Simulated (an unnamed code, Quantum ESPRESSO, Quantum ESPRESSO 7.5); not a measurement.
# silicene, 1 layer: response to a perpendicular field

How does silicene, 1 layer respond to a gate-like field without added charge?

Main program and level: Quantum ESPRESSO 7.5; plane-wave DFT, PBE, GBRV ultrasoft pseudopotentials (geometry and cross-check by the unnamed code with PAW datasets; geometry under PBE).

### 1. The structure

The cell holds 2 atoms: 2 Si. Cell: a = 3.870 Å, b = 3.870 Å, c = 17.450 Å, α = 90.0°, β = 90.0°, γ = 120.0°. It derives from Si. Vacuum lies along c.

Coordinates:

```cif
data_structure
_symmetry_space_group_name_H-M 'P 1'
_symmetry_Int_Tables_number 1
_cell_length_a 3.8700
_cell_length_b 3.8700
_cell_length_c 17.4500
_cell_angle_alpha 90.000
_cell_angle_beta 90.000
_cell_angle_gamma 120.000
_cell_volume 226.33
loop_
_atom_site_label
_atom_site_type_symbol
_atom_site_fract_x
_atom_site_fract_y
_atom_site_fract_z
_atom_site_occupancy
Si1 Si 0.66667 0.33333 0.48711 1
Si2 Si 0.33333 0.66667 0.51289 1
```

### 2. Relaxation with the unnamed code

The geometry comes first, from a plane-wave PAW code, so that the later runs on this slab share one structure.

File input.yaml:

```yaml
crystal:
  lattice:
    - [3.87, 0.0, 0.0]
    - [-1.935, 3.3515183126, 0.0]
    - [0.0, 0.0, 17.45]
  atoms:
    - { symbol: Si, position: [0.6666666667, 0.3333333333, 0.4871060172] }
    - { symbol: Si, position: [0.3333333333, 0.6666666667, 0.5128939828] }
kpoints:
  mp_grid: { grid: [12, 12, 1] }
hamiltonian:
  xc: pbe
scf:
  occupations: { method: fermi_dirac, width: 0.05 }
  convergence: { dr2_threshold: 1.0e-08 }
efield:
  axis: 3
  dipole_correction: true
  ramp_position: 0.97
  ramp_width: 0.04
relax:
  f_tol: 0.01
  cell: { fix: [c, alpha, beta] }
output:
  write_potential: true
  write_density: true
  volumetric_format: npy
```

The run is started by

```console
$ dft run input.yaml --threads 2 --pin off --max-ram 4096MiB --backend cpu --events-out ev --progress --plain --runs-dir out
```

Numbers of over 12 decimals in the logs are rounded to 6 here.

What it wrote:

```text
Warning: relax.cell: scf.convergence.dr2_threshold = 1e-8 eV is looser than the 2e-10 eV advised for a relaxation that steers and ends on the stress (1e-10 eV for each atom of the cell: 2). What an SCF threshold leaves in a stress goes as its square root, and in the free energy as the threshold itself, and one threshold admits the most on a small cell: [figures from the program's tests cut] Set scf.convergence.dr2_threshold to 2e-10 eV or tighter. The threshold is an SCF's pass mark: one that does not reach it within its budget of iterations ends unconverged, or closes short of it on a stop that the run arms, and scf.convergence.dr2_threshold's page says what that costs each kind of run
Engine: dft, aarch64-unknown-linux-gnu
Pseudopotentials: kind: paw
Pseudopotential: Si, paw, valence charge 4, recommended cutoff 420 eV (normal), Si.paw
Functional definition: PBE
  parameter kappa = 0.804
  parameter beta = 0.066725
  exchange = pbe_x(kappa = kappa, mu = beta*pi^2/3)
  correlation = pbe_c(beta = beta)
Crystal: 2 atoms, lattice volume = 226.333 Å³
Basis set: ecut = 420 eV, 4463 PW (Γ), exchange–correlation on 54×54×240 points (8 copies of the dense FFT grid, shifted against one another)
Bands: 8, of which v1, the nominal top of the filled ones, is band 4 counted from 1 (3 counted from 0)
Symmetry: 6 space group operations
k-points: 19 of 144 (time reversal used)
Non-local potential: Si, projectors of the file, l = 0: 2, l = 1: 2, l = 2: 2
PAW form: soft (Blöchl's): semilocal exchange-correlation on the pseudo side does not see the compensation charge
PAW one-centre angular grid: Si, 110 points (default); XC on 64 Gauss nodes
Initial density: superposition of atomic densities (neutral atoms: chi_scale 0, normalization atom), corrected by the library's trained network
Initial wavefunctions: pseudopotential atomic-orbital guess
Functional: x = pbe(κ = 0.804, μ = 0.219515), c = pbe(β = 0.066725)
SCF iter   1: F=—  HF=-1270.335284 eV  |F-HF|=—  |Δ(HF+E_count)|=         —  Δρ=7.33e-4  dr2=1.76e-3  ethr=1.77e-3  p=-0.000 e·Å  D=-9.42e-5 V/Å  ΔV_dip=0.00 eV  dr2_dipole=7.07e-8  V_vac-E_F(+/−)=4.67/4.67 eV  ⟨swp⟩=8.0  Hψ=1635  notcnv=0
efield: sawtooth ramp at fractional position 0.9700 (set: `efield.ramp_position`, or a place that a band, a saddle search or an elastic batch's reference lends), width 0.0400; the density the first Hamiltonian is built on has a dipole p = -0.000 e·Å; the dipole correction subtracts the counter field D = -9.42e-5 V/Å, which shifts the + side's vacuum level by +0.00 eV against the − side's; the planar-averaged density in the ramp window peaks in size at 1.5e-5 e/Å³
preconditioner: auto → LDOS  [metal: Δε(μ)=0.000 eV  Ē_g=8.392 eV  σ=0.050 eV  W_gap=0.00  n_scr=8 (ndim 8)  ℏωp=7.0 eV  f_vac=0.704  D(μ)=0.28/eV (n_scr^D=2)  β→1.0]
SCF iter   2: F=—  HF=-1270.340320 eV  |F-HF|=—  |Δ(HF+E_count)|=   5.04e-3  Δρ=1.25e-4  dr2=3.71e-5  ethr=2.19e-5  p=0.000 e·Å  D=1.05e-4 V/Å  ΔV_dip=-0.00 eV  dr2_dipole=1.97e-7  V_vac-E_F(+/−)=4.59/4.60 eV  ⟨swp⟩=3.2  Hψ=467  notcnv=0
SCF iter   3: F=—  HF=-1270.340330 eV  |F-HF|=—  |Δ(HF+E_count)|=   9.99e-6  Δρ=2.52e-5  dr2=4.07e-6  ethr=4.64e-7  p=-0.000 e·Å  D=-1.24e-4 V/Å  ΔV_dip=0.00 eV  dr2_dipole=3.54e-7  V_vac-E_F(+/−)=4.60/4.60 eV  ⟨swp⟩=2.2  Hψ=230  notcnv=0
SCF iter   4: F=—  HF=-1270.340335 eV  |F-HF|=—  |Δ(HF+E_count)|=   4.91e-6  Δρ=1.38e-5  dr2=2.39e-6  ethr=5.09e-8  p=0.000 e·Å  D=1.36e-4 V/Å  ΔV_dip=-0.00 eV  dr2_dipole=4.23e-7  V_vac-E_F(+/−)=4.60/4.60 eV  ⟨swp⟩=2.6  Hψ=224  notcnv=0
SCF iter   5: F=—  HF=-1270.340335 eV  |F-HF|=—  |Δ(HF+E_count)|=   2.84e-7  Δρ=4.32e-6  dr2=7.58e-8  ethr=2.98e-8  p=0.000 e·Å  D=1.43e-5 V/Å  ΔV_dip=-0.00 eV  dr2_dipole=4.86e-9  V_vac-E_F(+/−)=4.60/4.60 eV  ⟨swp⟩=1.8  Hψ=183  notcnv=0
SCF iter   6: F=-1270.340335 eV  HF=-1270.340335 eV  |F-HF|=5.78e-9  |Δ(HF+E_count)|=   2.89e-8  Δρ=1.25e-6  dr2=5.71e-9  ethr=1.25e-10  p=0.000 e·Å  D=4.39e-6 V/Å  ΔV_dip=-0.00 eV  dr2_dipole=4.08e-10  V_vac-E_F(+/−)=4.60/4.60 eV  ⟨swp⟩=9.9  Hψ=869  notcnv=0
SCF 1 converged in 6 iterations: F = -1270.340335 eV  dr2 = 5.71e-9
  greatest PAW one-centre occupation: 0.650 electrons in one spin orbital (limit 2), on the Si atom at site 1 (counted from 0), in its partial waves of l = 0
relax step   1: F+E_penalty+E_count = -1270.34033470 eV  Δ(F+E_penalty+E_count) = +0.000e0 eV  max|allowed force component| = 1.685e-3 eV/Å  Δτ_max = 0.0000 Å  P = -0.014 GPa  Ω = 226.333 Å³  fix = [c, alpha, beta]  reactions: c +0.000 GPa  (6 SCF iters, accepted)
Initial density: handed on by an earlier stage of this run
Initial wavefunctions: pseudopotential atomic-orbital guess (no wavefunctions were taken with the density)
iter 1 solved again at ethr=1.33e-6 eV; its pass at ethr=3.10e-3 eV (dr2=1.07e-4 eV) is discarded
SCF iter   1: F=—  HF=-1270.340338 eV  |F-HF|=—  |Δ(HF+E_count)|=         —  Δρ=1.37e-6  dr2=6.18e-9  ethr=1.33e-6  p=0.000 e·Å  D=4.39e-6 V/Å  ΔV_dip=-0.00 eV  dr2_dipole=3.87e-10  V_vac-E_F(+/−)=4.60/4.60 eV  ⟨swp⟩=3.5  Hψ=2095  notcnv=0
efield: sawtooth ramp at fractional position 0.9700 (set: `efield.ramp_position`, or a place that a band, a saddle search or an elastic batch's reference lends), width 0.0400; the density the first Hamiltonian is built on has a dipole p = 0.000 e·Å; the dipole correction subtracts the counter field D = 4.39e-6 V/Å, which shifts the + side's vacuum level by -0.00 eV against the − side's; the planar-averaged density in the ramp window peaks in size at 5.4e-9 e/Å³
eigensolver tolerance schedule: the retry pair's looser diagonalisation over-reported the residual by 17236.00 of it (diagonalisation noise at an unbounded share of the residual, at the tolerance the schedule requests for it); recorded, not acted on — ethr = c·dr2/N_el stays at c = 1.0e-1
preconditioner: auto → LDOS  [insulator: Δε(μ)=0.555 eV  Ē_g=8.404 eV  σ=0.050 eV  W_gap=0.50  n_scr=8 (ndim 8)  ℏωp=7.0 eV  f_vac=0.686  D(μ)=0.28/eV (n_scr^D=2)  ε∞_Penn≈1.7  β→1.0]
SCF iter   2: F=—  HF=-1270.340335 eV  |F-HF|=—  |Δ(HF+E_count)|=   3.61e-6  Δρ=9.52e-7  dr2=6.68e-9  ethr=7.73e-11  p=-0.000 e·Å  D=-6.60e-6 V/Å  ΔV_dip=0.00 eV  dr2_dipole=9.94e-10  V_vac-E_F(+/−)=4.60/4.60 eV  ⟨swp⟩=14.6  Hψ=1412  notcnv=0
SCF iter   3: F=-1270.340335 eV  HF=-1270.340335 eV  |F-HF|=4.93e-10  |Δ(HF+E_count)|=  7.12e-10  Δρ=3.73e-7  dr2=1.04e-9  ethr=7.73e-11  p=0.000 e·Å  D=2.70e-6 V/Å  ΔV_dip=-0.00 eV  dr2_dipole=1.67e-10  V_vac-E_F(+/−)=4.60/4.60 eV  ⟨swp⟩=7.1  Hψ=848  notcnv=0
SCF 2 converged in 3 iterations: F = -1270.340335 eV  dr2 = 1.04e-9
relax step   2: F+E_penalty+E_count = -1270.34033470 eV  Δ(F+E_penalty+E_count) = -1.825e-9 eV  max|allowed force component| = 1.689e-3 eV/Å  Δτ_max = 0.0000 Å  P = -0.014 GPa  Ω = 226.333 Å³  fix = [c, alpha, beta]  reactions: c +0.000 GPa  stress off target by 2.12e-2 GPa on what of the cell is left free  SCF on the basis re-selected at this cell (its energy is not comparable with the rows above)  (3 SCF iters)
basis re-selected at this cell: Δ(F+E_penalty+E_count) = -1.825e-9 eV, ΔP = -0.000 GPa vs the last step (what re-selecting the basis moved, of the pressure what is left beyond the Pulay correction that the steps carried, after the strain that the cell walked since its last selection, with what the two solves' SCF thresholds leave and, on support functions, any second-order correction that the steps lacked; it is no m [...]
SCF converged after 3 iterations
Free energy (F): -1270.340335 eV
Harris-Foulkes:  -1270.340335 eV  (|F-HF|=4.93e-10)
Internal energy: -1270.338404 eV  (E = F + TS)
E sigma→0 (E₀):  -1270.339369 eV
Entropy (-TS):   -0.001930 eV (-0.965 meV/atom)
Fermi energy:    -2.631785 eV
Dipole field:    D = -0.000014 V/Å  (p = -0.000017 e·Å, saw-weighted, corrected)
Work function:   Φ+ = 4.5986 eV   Φ− = 4.5984 eV
Levels:          The Fermi level and band energies are counted from a zero that moves with the ramp; work functions are not
--- Per-component energies (eV) ---
  E_band       = -60.600272
  E_kinetic    = 77.629005
  E_local      = -1035.331747  (includes V_loc(G=0)·N_el)
  E_nonlocal   = 52.280355
  E_hartree    = 470.162638
  E_xc         = -108.462745
  E_vxc        = -90.789665  (∫ρ·V_xc dr)
  E_paw        = -1025.327792  (= ΣΔE_a)
  E_vpaw       = -4.713395  (= ΣTr[D̂ρ^β])
  E_aug_tail   = 0.000013  (compensation charges beyond the density's cutoff)
  E_efield     = 0.000000  (sawtooth field / dipole correction)
  E_vefield    = 0.000019  (∫n·V_field dr)
  E_ewald      = 298.711869
  E_smearing   = -0.001930  (= −TS)
  E_closure    = 0.000000  (closes the sum)
  Σ components = -1270.340335   (vs F -1270.340335, Δ=0.00e0)
--- Forces (eV/Å), atoms counted from 1 ---
  atom   1  Si     0.00000000    -0.00000000    -0.00167823
  atom   2  Si    -0.00000000     0.00000000     0.00169908
  max |Σ_I F_I| component: 2.09e-5 eV/Å
--- Stress (GPa, compression-positive) ---
       -0.021166       0.000000      -0.000000
        0.000000      -0.021166       0.000000
       -0.000000       0.000000       0.000485
  P = ⅓ Tr σ = -0.0139 GPa (-0.139 kbar)
--- Band table (eV; the first three rows and the last of 19) ---
  k-point 0: bands = ["-13.7162", "-5.7905", "-3.9005", "-3.9005", "-0.7853", "-0.0496", "0.3351", "0.3351"]
  k-point 1: bands = ["-13.6354", "-5.7359", "-4.5062", "-4.0438", "-0.3792", "0.0045", "0.4126", "0.6341"]
  k-point 2: bands = ["-13.3947", "-5.9424", "-5.2819", "-4.3727", "-0.5369", "0.1265", "1.4250", "1.4537"]
  k-point 18: bands = ["-10.4708", "-10.4708", "-7.1011", "-2.6318", "-2.6318", "1.3811", "3.0100", "3.4493"]
--- Relaxed structure (1 steps of the walk, 1 accepted, 1 SCFs on fresh bases) ---
  F+E_penalty+E_count = -1270.34033470 eV   max|allowed force component| = 1.689e-3 eV/Å   (the final SCF, on the basis selected at the relaxed cell)
  cell:  # Å, volume = 226.3331 Å³
    - [3.870000, 0.0, 0.0]
    - [-1.935000, 3.351518, 0.0]
    - [0.0, 0.0, 17.45]
  atoms:
    - { symbol: Si, position: [0.666667, 0.333333, 0.4871060172] }
    - { symbol: Si, position: [0.333333, 0.666667, 0.5128939828] }
```

It took 3.2 s on 2 threads of Arm Neoverse V2, shared host; peak memory 0.38 GiB; 6.1 s of CPU time.

Little changed from the start: no atom moved by 0.005 Å and no cell edge by 0.1 %.

Read from the output:

| Property | Result |
| --- | --- |
| free energy | -1270.3403 eV |
| energy at zero smearing | -1270.3394 eV |
| smearing term TS | 0.001930 eV |
| Fermi energy | -2.632 eV |
| gap by band count | 1.06e-5 eV |
| symmetry operations | 6 |
| work function of the upper face | 4.599 eV |
| work function of the lower face | 4.598 eV |
| dipole along the normal | -1.70e-5 e·Å |

[end of part 1 of 5]

[Logs are printed without paths, hosts, clocks, repeated set-up lines and the standing remarks that a program may print on its own settings, such as how far it seeks lower states.]

[Hosts, paths, dates, database ids (printed as entryN), source tags and the programs' standing remarks are cut or masked in the printed files.]

[Maps of the electrostatic potential energy from the unnamed code leave out the sawtooth potential of an applied field or a dipole correction, so their vacuum need not be flat; planar profiles and work functions include it.]
